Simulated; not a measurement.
Input and command of a calculation (plane waves; scalar-relativistic PAW potentials unless the input names others):

```yaml
crystal:
  lattice:
    - [4.712440309, 0.0, 0.0]
    - [-2.3562201545, 4.0810930214, 0.0]
    - [0.0, 0.0, 7.846821891]
  atoms:
    - { symbol: Re, position: [0.0, 0.0, 0.25] }
    - { symbol: Re, position: [0.0, 0.0, 0.75] }
    - { symbol: Re, position: [0.3333333333, 0.6666666667, 0.6042651967] }
    - { symbol: Re, position: [0.6666666667, 0.3333333333, 0.1042651967] }
    - { symbol: Re, position: [0.3333333333, 0.6666666667, 0.8957348033] }
    - { symbol: Re, position: [0.6666666667, 0.3333333333, 0.3957348033] }
    - { symbol: Pb, position: [0.3333333333, 0.6666666667, 0.25] }
    - { symbol: Pb, position: [0.6666666667, 0.3333333333, 0.75] }
basis:
  ecutwfc: 420
kpoints:
  mp_grid: { grid: [12, 12, 6] }
hamiltonian:
  xc: pbe
scf:
  occupations: { method: gaussian, width: 0.1 }
  mixing: { preconditioner: none }
output:
  forces: true
  eigenvalues: true
  stress: true
```

```bash
dft run input.yaml --threads 1 --pin off --max-ram 2560MiB --backend cpu --events-out ev --progress --plain --runs-dir out
```

Abridged log:
```
Pseudopotentials: kind: paw
Pseudopotential: Re, paw, valence charge 15, recommended cutoff 420 eV (normal)
Pseudopotential: Pb, paw, valence charge 14, recommended cutoff 420 eV (normal)
Functional definition: PBE
Crystal: 8 atoms, lattice volume = 150.909 Å³
Basis set: ecut = 420 eV, 2949 PW (Γ), exchange–correlation on 64×64×108 points (8 copies of the dense FFT grid, shifted against one another)
Bands: 71, of which v1, the nominal top of the filled ones, is band 59 counted from 1 (58 counted from 0)
Symmetry: 24 space group operations
Space group: P63/mmc (ITA 194), of the structure as read, at distance tolerance 5.3e-5 Å
k-points: 76 of 864
Initial density: superposition of atomic densities (neutral atoms: chi_scale 0, normalization atom), corrected by the library's trained network
Initial wavefunctions: pseudopotential atomic-orbital guess
Functional: x = pbe(κ = 0.804, μ = 0.21951497), c = pbe(β = 0.06672455)
SCF iter   1: F=—  HF=-89007.929555 eV  |F-HF|=—  |Δ(HF+E_count)|=         —  Δρ=1.43e-2  dr2=5.85e-1  ethr=1.77e-3  ⟨swp⟩=6.1  Hψ=19667  notcnv=0
SCF iter   2: F=—  HF=-89008.722871 eV  |F-HF|=—  |Δ(HF+E_count)|=   7.93e-1  Δρ=5.35e-2  dr2=1.14e1  ethr=4.96e-4  ⟨swp⟩=3.0  Hψ=9224  notcnv=0  defer=238  recentre
SCF iter   3: F=—  HF=-89007.884768 eV  |F-HF|=—  |Δ(HF+E_count)|=   8.38e-1  Δρ=8.43e-3  dr2=1.64e-1  ethr=4.96e-4  ⟨swp⟩=3.2  Hψ=8171  notcnv=0  defer=238
SCF iter   4: F=—  HF=-89007.869016 eV  |F-HF|=—  |Δ(HF+E_count)|=   1.58e-2  Δρ=3.67e-3  dr2=1.19e-2  ethr=1.39e-4  ⟨swp⟩=1.0  Hψ=6232  notcnv=0  defer=3
SCF iter   5: F=—  HF=-89007.869636 eV  |F-HF|=—  |Δ(HF+E_count)|=   6.20e-4  Δρ=1.48e-3  dr2=4.63e-3  ethr=1.01e-5  ⟨swp⟩=2.0  Hψ=9342  notcnv=0  defer=3
SCF iter   6: F=—  HF=-89007.868836 eV  |F-HF|=—  |Δ(HF+E_count)|=   7.99e-4  Δρ=6.15e-4  dr2=5.69e-4  ethr=3.93e-6  ⟨swp⟩=1.8  Hψ=5372  notcnv=0  defer=3
SCF iter   7: F=—  HF=-89007.868804 eV  |F-HF|=—  |Δ(HF+E_count)|=   3.24e-5  Δρ=1.31e-4  dr2=2.62e-5  ethr=4.82e-7  ⟨swp⟩=2.0  Hψ=5767  notcnv=0  defer=3
SCF iter   8: F=—  HF=-89007.868702 eV  |F-HF|=—  |Δ(HF+E_count)|=   1.02e-4  Δρ=3.17e-5  dr2=1.12e-6  ethr=2.22e-8  ⟨swp⟩=2.0  Hψ=7077  notcnv=0  defer=3
SCF iter   9: F=—  HF=-89007.868702 eV  |F-HF|=—  |Δ(HF+E_count)|=   1.65e-8  Δρ=1.55e-5  dr2=3.39e-7  ethr=9.50e-10  ⟨swp⟩=2.0  Hψ=6939  notcnv=0  defer=3
SCF iter  10: F=-89007.868702 eV  HF=-89007.868702 eV  |F-HF|=5.08e-9  |Δ(HF+E_count)|=   6.20e-8  Δρ=3.46e-6  dr2=9.75e-9  ethr=8.47e-11  ⟨swp⟩=9.1  Hψ=24031  notcnv=0
SCF 1 converged in 10 iterations: F = -89007.868702 eV  dr2 = 9.75e-9
SCF converged after 10 iterations
Free energy (F): -89007.868702 eV
Harris-Foulkes:  -89007.868702 eV  (|F-HF|=5.08e-9)
Internal energy: -89007.842324 eV  (E = F + TS)
E sigma→0 (E₀):  -89007.855513 eV
Entropy (-TS):   -0.026378 eV (-3.297 meV/atom)
Fermi energy:    18.605595 eV
--- Forces (eV/Å), atoms counted from 1 ---
  atom   1  Re     0.00000000     0.00000000     0.00000000
  atom   2  Re     0.00000000     0.00000000     0.00000000
  atom   3  Re     0.00000000     0.00000000    -0.00242282
  atom   4  Re     0.00000000     0.00000000    -0.00242282
  atom   5  Re     0.00000000     0.00000000     0.00242282
  atom   6  Re     0.00000000     0.00000000     0.00242282
  atom   7  Pb     0.00000000     0.00000000     0.00000000
  atom   8  Pb     0.00000000     0.00000000     0.00000000
--- Stress (GPa, compression-positive) ---
        0.012366       0.000000       0.000000
        0.000000       0.012366       0.000000
        0.000000       0.000000       0.007209
  P = ⅓ Tr σ = 0.0106 GPa (0.106 kbar)
```

Apart from outputs, empty bands and the relaxation, which only the reference makes, the input differs from a reference run on usual settings in scf.mixing.preconditioner: not typed → "none". The reference, at the same geometry, ended its own course with pressure 0.01 GPa, largest force 0.002 eV/Å, no gap on the mesh. This run converged in 10 SCF iterations with an energy at zero smearing within 0.01 meV/atom of the reference's, pressure 0.01 GPa, largest force 0.002 eV/Å, no gap on the mesh.

It took 77 s on 1 thread of Intel(R) Xeon(R) Platinum 8259CL CPU @ 2.50GHz (Skylake/Cascade Lake) (shared host), peak memory 0.83 GiB.